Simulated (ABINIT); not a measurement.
# SnSe2 in ABINIT: single point with LDA

Aim: the single point of SnSe2 with LDA.

All numbers are computed with ABINIT 10.8.3 (patched build); they aren't measurements. Logs are shortened: lines on timing, memory, paths and dates and some standing lists are left out, and cuts for length are marked. The log counts tension as positive stress, the text compression.

## (1) The cell of the first run

The cell holds a slab with vacuum, 3 atoms: a = 3.771 Å, b = 3.764 Å, c = 12.509 Å, α = 93.31°, β = 88.41°, γ = 119.72°.

The cell was built by a generator and needn't be a form met in nature.

## (2) Single point, LDA (cell strained at random)

The input, run.abi:

```
pp_dirpath "./"
pseudos "Sn.hgh, Se.hgh"

acell 3*1.0 Angstrom
rprim
     3.7707190000     0.0120880000     0.0531370000
    -1.8748960000     3.2616770000    -0.1098730000
     0.1727890000    -0.3127960000    12.5034440000
ntypat 2
znucl 50 34
natom 3
typat 1 2 2
xred
     0.0000000000     0.0000000000     0.0000000000
     0.3333300000     0.6666700000     0.1398200000
     0.3333300000     0.6666700000     0.8601800000
chkprim 0
chksymtnons 0
tolsym 1.0e-6

ecut 21.6

kptopt 1
ngkpt 6 6 2
nshiftk 1
shiftk 0.0 0.0 0.0

ixc 7

nband 12
occopt 3
tsmear 0.05 eV

nstep 100
tolvrs 1.0e-10

iomode 3
prtwf 0
prtden 0
prteig 0
prtebands 0
```

Potentials or basis: HGH LDA.

Run with:

```console
abinit run.abi > log 2>&1
```

run.abo:

```text
.Version 10.8.3 of ABINIT
 Symmetries : space group P1 (#  1); Bravais aP (primitive triclinic)
================================================================================
 Values of the parameters that define the memory need of the present run
     intxc =       0    ionmov =       0      iscf =       7    lmnmax =       6
     lnmax =       6     mgfft =     100  mpssoang =       3    mqgrid =    4938
     natom =       3  nloc_mem =       1    nspden =       1   nspinor =       1
    nsppol =       1      nsym =       1    n1xccc =       0    ntypat =       2
    occopt =       3   xclevel =       1
       mpw =        5013          nfft =       90000          nkpt =          40
================================================================================
================================================================================

--------------------------------------------------------------------------------
------------- Echo of variables that govern the present computation ------------
--------------------------------------------------------------------------------
 -outvars: echo values of preprocessed input variables --------
            acell      1.8897261259E+00  1.8897261259E+00  1.8897261259E+00 Bohr
              amu      1.18710000E+02  7.89600000E+01
          chkprim           0
      chksymtnons           0
             ecut      2.16000000E+01 Hartree
              ixc           7
         kptrlatt        6    0    0      0    6    0      0    0    2
          kptrlen      4.26747852E+01
            natom           3
            nband          12
            ngfft          30      30     100
             nkpt          40
            nstep         100
             nsym           1
           ntypat           2
           occopt           3
           prtden           0
        prtebands           0
           prteig           0
            prtwf           0
            rprim      3.7707190000E+00  1.2088000000E-02  5.3137000000E-02
                      -1.8748960000E+00  3.2616770000E+00 -1.0987300000E-01
                       1.7278900000E-01 -3.1279600000E-01  1.2503444000E+01
          spgroup           1
           tolsym      1.00000000E-06
           tolvrs      1.00000000E-10
           tsmear      1.83746611E-03 Hartree
            typat      1  2  2
           xangst      0.0000000000E+00  0.0000000000E+00  0.0000000000E+00
                       3.1116205930E-02  2.1347563619E+00  1.6926946634E+00
                       1.5558648997E-01  1.9094306354E+00  1.0699675583E+01
            xcart      0.0000000000E+00  0.0000000000E+00  0.0000000000E+00
                       5.8801107285E-02  4.0341048695E+00  3.1987293286E+00
                       2.9401585493E-01  3.6083009572E+00  2.0219456488E+01
             xred      0.0000000000E+00  0.0000000000E+00  0.0000000000E+00
                       3.3333000000E-01  6.6667000000E-01  1.3982000000E-01
                       3.3333000000E-01  6.6667000000E-01  8.6018000000E-01
            znucl       50.00000   34.00000

================================================================================

 chkinp: Checking input parameters for consistency.

================================================================================
== DATASET  1 ==================================================================

--- !DatasetInfo
iteration_state: {dtset: 1, }
dimensions: {natom: 3, nkpt: 40, mband: 12, nsppol: 1, nspinor: 1, nspden: 1, mpw: 5013, }
cutoff_energies: {ecut:  21.6, pawecutdg:  -1.0, }
electrons: {nelect:   1.60000000E+01, charge:   0.00000000E+00, occopt:   3.00000000E+00, tsmear:   1.83746611E-03, }
meta: {optdriver: 0, ionmov: 0, optcell: 0, iscf: 7, paral_kgb: 0, }
...

 Exchange-correlation functional for the present dataset will be:
  LDA: Perdew-Wang 92 LSD fit to Ceperley-Alder data - ixc=7
  J.P.Perdew and Y.Wang, PRB 45, 13244 (1992)

 Real(R)+Recip(G) space primitive vectors, cartesian coordinates (Bohr,Bohr^-1):
 R(1)=  7.1256262  0.0228430  0.1004144  G(1)=  0.1400793  0.0805238  0.0000786
 R(2)= -3.5430400  6.1636762 -0.2076299  G(2)= -0.0005767  0.1620462  0.0040618
 R(3)=  0.3265239 -0.5910988 23.6280848  G(3)= -0.0006004  0.0010818  0.0423579
 Unit cell volume ucvol=  1.0387912E+03 bohr^3
 Angles (23,13,12)=  9.33096659E+01  8.84060058E+01  1.19717682E+02 degrees

 getcut: wavevector=  0.0000  0.0000  0.0000  ngfft=  30  30 100
         ecut(hartree)=     21.600   => boxcut(ratio)=   2.01325

--- Pseudopotential description ------------------------------------------------
- pspini: atom type   1  psp file is ./Sn.hgh
    3    1    2    0      2001   0.00000      pspcod,pspxc,lmax,lloc,mmax,r2well

 pspatm : COMMENT -
  the projectors are not normalized,
  so that the KB energies are not consistent with
  definition in PRB44, 8503 (1991).
  However, this does not influence the results obtained hereafter.

- pspini: atom type   2  psp file is ./Se.hgh
    3    1    2    0      2001   0.00000      pspcod,pspxc,lmax,lloc,mmax,r2well

 pspatm : COMMENT -
  the projectors are not normalized,
  so that the KB energies are not consistent with
  definition in PRB44, 8503 (1991).
  However, this does not influence the results obtained hereafter.

   7.18266385E+02                                ecore*ucvol(ha*bohr**3)
--------------------------------------------------------------------------------

================================================================================

--- !BeginCycle
iteration_state: {dtset: 1, }
solver: {iscf: 7, nstep: 100, nline: 4, wfoptalg: 0, }
tolerances: {tolvrs: 1.00E-10, }
...

     iter   Etot(hartree)      deltaE(h)  residm     vres2
 ETOT  1  -22.521519034314    -2.252E+01 2.381E-02 1.319E+02
 ETOT  2  -22.556852433668    -3.533E-02 1.269E-02 8.311E+01
 ETOT  3  -22.559944741029    -3.092E-03 3.500E-04 2.710E+01
 ETOT  4  -22.559987239480    -4.250E-05 1.583E-05 2.381E+01
 ETOT  5  -22.560207801117    -2.206E-04 3.617E-06 1.140E+01
 ETOT  6  -22.560286330180    -7.853E-05 4.574E-06 4.674E+00
 ETOT  7  -22.560318820676    -3.249E-05 1.470E-06 1.828E+00
 ETOT  8  -22.560331128999    -1.231E-05 2.016E-06 3.623E-01
 ETOT  9  -22.560332702159    -1.573E-06 1.843E-06 2.039E-03
 ETOT 10  -22.560332724090    -2.193E-08 7.399E-08 2.933E-05
 ETOT 11  -22.560332725073    -9.834E-10 1.039E-08 4.416E-06
 ETOT 12  -22.560332725148    -7.509E-11 1.055E-09 1.540E-06
 ETOT 13  -22.560332725173    -2.513E-11 1.779E-10 6.752E-07
 ETOT 14  -22.560332725182    -8.164E-12 2.017E-11 3.300E-07
 ETOT 15  -22.560332725187    -5.237E-12 4.229E-12 1.242E-07
 ETOT 16  -22.560332725189    -1.990E-12 6.045E-13 3.644E-09
 ETOT 17  -22.560332725189    -1.101E-13 2.097E-13 1.312E-09
 ETOT 18  -22.560332725188     5.400E-13 2.475E-14 2.153E-10
 ETOT 19  -22.560332725189    -2.593E-13 9.611E-15 7.829E-11

 At SCF step   19       vres2   =  7.83E-11 < tolvrs=  1.00E-10 =>converged.

 Cartesian components of stress tensor (hartree/bohr^3)
  sigma(1 1)=  7.81089339E-05  sigma(3 2)=  1.92403712E-05
  sigma(2 2)=  7.66162620E-05  sigma(3 1)= -1.03757450E-05
  sigma(3 3)=  8.68415155E-05  sigma(2 1)=  5.20719527E-06

--- !ResultsGS
iteration_state: {dtset: 1, }
comment   : Summary of ground state results
lattice_vectors:
- [  7.1256262,   0.0228430,   0.1004144, ]
- [ -3.5430400,   6.1636762,  -0.2076299, ]
- [  0.3265239,  -0.5910988,  23.6280848, ]
lattice_lengths: [   7.12637,    7.11246,   23.63773, ]
lattice_angles: [ 93.310,  88.406, 119.718, ] # degrees, (23, 13, 12)
lattice_volume:   1.0387912E+03
convergence: {deltae: -2.593E-13, res2:  7.829E-11, residm:  9.611E-15, diffor: null, }
etotal    :  -2.25603327E+01
entropy   :   0.00000000E+00
fermie    :  -5.35182191E-02
cartesian_stress_tensor: # hartree/bohr^3
- [  7.81089339E-05,   5.20719527E-06,  -1.03757450E-05, ]
- [  5.20719527E-06,   7.66162620E-05,   1.92403712E-05, ]
- [ -1.03757450E-05,   1.92403712E-05,   8.68415155E-05, ]
pressure_GPa:  -2.3690E+00
xred      :
- [  0.0000E+00,   0.0000E+00,   0.0000E+00, Sn]
- [  3.3333E-01,   6.6667E-01,   1.3982E-01, Se]
- [  3.3333E-01,   6.6667E-01,   8.6018E-01, Se]
cartesian_forces: # hartree/bohr
- [ -8.06924836E-04,  -4.26056073E-04,   4.40106851E-05, ]
- [  2.17033887E-03,  -3.07699031E-03,  -1.16098724E-02, ]
- [ -1.36341403E-03,   3.50304638E-03,   1.15658617E-02, ]
force_length_stats: {min:   9.13558103E-04, max:   1.22052193E-02, mean:   8.42672222E-03, }
...

 Integrated electronic density in atomic spheres:
 ------------------------------------------------
 Atom  Sphere_radius  Integrated_density
    1        2.00000          0.94996815
    2        2.00000          3.22745486
    3        2.00000          3.22845656
================================================================================

 ----iterations are completed or convergence reached----

 Mean square residual over all n,k,spin=   59.620E-18; max=  96.109E-16
 reduced coordinates (array xred) for    3 atoms
       0.000000000000      0.000000000000      0.000000000000
       0.333330000000      0.666670000000      0.139820000000
       0.333330000000      0.666670000000      0.860180000000
 rms dE/dt=  1.2852E-01; max dE/dt=  2.7179E-01; dE/dt below (all hartree)
    1       0.005755145355     -0.000223746868     -0.001028250046
    2      -0.014228950182      0.024244623411      0.271791576145
    3       0.008473767331     -0.024020845234     -0.270763328677

 cartesian coordinates (angstrom) at end:
    1      0.00000000000000     0.00000000000000     0.00000000000000
    2      0.03111620593000     2.13475636191000     1.69269466338000
    3      0.15558648997000     1.90943063535000    10.69967558322000

 cartesian forces (hartree/bohr) at end:
    1     -0.00080692483564    -0.00042605607309     0.00004401068508
    2      0.00217033886679    -0.00307699030773    -0.01160987240884
    3     -0.00136341403115     0.00350304638082     0.01156586172375
 frms,max,avg= 5.7513414E-03 1.1609872E-02   1.756E-09 -6.838E-10 -5.005E-12 h/b

 cartesian forces (eV/Angstrom) at end:
    1     -0.04149374337471    -0.02190868415396     0.00226312041956
    2      0.11160331173002    -0.15822520333523    -0.59700364280366
    3     -0.07010956835531     0.18013388748920     0.59474052238410
 frms,max,avg= 2.9574587E-01 5.9700364E-01   9.031E-08 -3.516E-08 -2.574E-10 e/A
 length scales=  1.889726125908  1.889726125908  1.889726125908 bohr
              =  1.000000000000  1.000000000000  1.000000000000 angstroms
 Fermi (or HOMO) energy (hartree) =  -0.05352   Average Vxc (hartree)=  -0.19700
 Eigenvalues (hartree) for nkpt=  40  k points:
 kpt#   1, nband= 12, wtk=  0.01389, kpt=  0.0000  0.0000  0.0000 (reduced coord)
  -0.56069   -0.51880   -0.29942   -0.12272   -0.08084   -0.07843   -0.05104   -0.05041
  -0.03343    0.07194    0.09677    0.10019
      occupation numbers for kpt#   1
   2.00000    2.00000    2.00000    2.00000    2.00000    2.00000    0.41177    0.31076
   0.00004    0.00000    0.00000    0.00000
 prteigrs : prtvol=0 or 1, do not print more k-points.

--- !EnergyTerms
iteration_state     : {dtset: 1, }
comment             : Components of total free energy in Hartree
kinetic             :  7.74789198826259E+00
hartree             :  2.21889447259823E+01
xc                  : -5.10130374238016E+00
Ewald energy        :  1.37552652536204E+00
psp_core            :  6.91444444592670E-01
local_psp           : -5.17407527996508E+01
non_local_psp       :  2.27833763515412E+00
internal            : -2.25599112226772E+01
'-kT*entropy'       : -4.21502511489567E-04
total_energy        : -2.25603327251887E+01
total_energy_eV     : -6.13897927622955E+02
band_energy         : -3.99519812072460E+00
...

 Cartesian components of stress tensor (hartree/bohr^3)
  sigma(1 1)=  7.81089339E-05  sigma(3 2)=  1.92403712E-05
  sigma(2 2)=  7.66162620E-05  sigma(3 1)= -1.03757450E-05
  sigma(3 3)=  8.68415155E-05  sigma(2 1)=  5.20719527E-06

-Cartesian components of stress tensor (GPa)         [Pressure= -2.3690E+00 GPa]
- sigma(1 1)=  2.29804417E+00  sigma(3 2)=  5.66071264E-01
- sigma(2 2)=  2.25412825E+00  sigma(3 1)= -3.05264957E-01
- sigma(3 3)=  2.55496560E+00  sigma(2 1)=  1.53200974E-01

== END DATASET(S) ==============================================================
================================================================================

 -outvars: echo values of variables after computation  --------
            acell      1.8897261259E+00  1.8897261259E+00  1.8897261259E+00 Bohr
           etotal     -2.2560332725E+01
            fcart     -8.0692483564E-04 -4.2605607309E-04  4.4010685083E-05
                       2.1703388668E-03 -3.0769903077E-03 -1.1609872409E-02
                      -1.3634140311E-03  3.5030463808E-03  1.1565861724E-02
            rprim      3.7707190000E+00  1.2088000000E-02  5.3137000000E-02
                      -1.8748960000E+00  3.2616770000E+00 -1.0987300000E-01
                       1.7278900000E-01 -3.1279600000E-01  1.2503444000E+01
           strten      7.8108933869E-05  7.6616261994E-05  8.6841515514E-05
                       1.9240371200E-05 -1.0375744982E-05  5.2071952682E-06
           xangst      0.0000000000E+00  0.0000000000E+00  0.0000000000E+00
                       3.1116205930E-02  2.1347563619E+00  1.6926946634E+00
                       1.5558648997E-01  1.9094306354E+00  1.0699675583E+01
             xred      0.0000000000E+00  0.0000000000E+00  0.0000000000E+00
                       3.3333000000E-01  6.6667000000E-01  1.3982000000E-01
                       3.3333000000E-01  6.6667000000E-01  8.6018000000E-01
 Calculation completed.
```

Run time: 1.7 min. Hardware: 1 thread of Intel Xeon Platinum 8488C (Sapphire Rapids), shared host; peak memory 0.1 GiB.

Results:

```
Free energy                                           : -613.8979 eV
Largest force                                         : 0.628 eV/Å
Band gap on the k mesh                                : none (metal or under the smearing width)
Valence electrons inside the program's atomic spheres : Sn 0.95; Se 3.23
```

Forces on the atoms (eV/Å):
```
Sn  -0.041 -0.022  0.002
Se   0.112 -0.158 -0.597
Se  -0.070  0.180  0.595
```

Caveat: the cutoff is too short for stress, so the log's stress isn't used; HGH potentials are hard and often keep d shells in the core, so these values are rough.
